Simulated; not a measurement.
**Is this structure of LuHg₃ stable?**

Atoms and cell were relaxed at zero pressure (7.6 % in volume from the start). The relaxed cell:

```
CELL_PARAMETERS angstrom
4.55876 0.00000 0.00000
0.00000 4.55876 0.00000
0.00000 0.00000 4.55876
ATOMIC_POSITIONS crystal
Hg 0.00000 0.50000 0.50000
Hg 0.50000 0.00000 0.50000
Hg 0.50000 0.50000 0.00000
Lu 0.00000 0.00000 0.00000
```

Space group Pm-3m (No. 221); conventional cell a = 4.559 Å, b = 4.559 Å, c = 4.559 Å, α = 90.00°, β = 90.00°, γ = 90.00°.

Method: PBE, PAW datasets, plane waves to 420 eV, 6×6×6 Γ-centred mesh, methfessel-paxton occupations of width 0.044 eV. Spin: none; no U, no spin-orbit coupling.

Question: Where does it lie against the elements?

Answer: -0.237 eV an atom at 0 K against the elements' lowest computed crystals and the free molecules of gases, with no empirical correction.

Question: Does it lie on the convex hull?

Answer: Among the phases that we computed and relaxed alike, the lowest mixture with other formulas is 50 % Hg + 50 % LuHg (shares of atoms). The cell lies 17 meV an atom below it, too near to call.

The start was: a known structure type with other elements put in, at an estimated volume. An invented cell need not be a known compound.

Caveats: differences under 20 meV an atom lie within the error of meshes and cutoff; the relaxation keeps the start's symmetry, so a distorted cell may lie lower; no spin-orbit coupling, which can move compounds of heavy elements by tens of meV.

The run behind this (4 atoms in its input) took 28 s on 2 threads of Arm Neoverse V1, with a peak memory of 0.44 GiB. The command was `dft run input.yaml --threads 2 --pin off --max-ram 2560MiB --backend cpu --events-out ev --progress --plain --runs-dir out`. The host was shared with other jobs. The program was a development build.
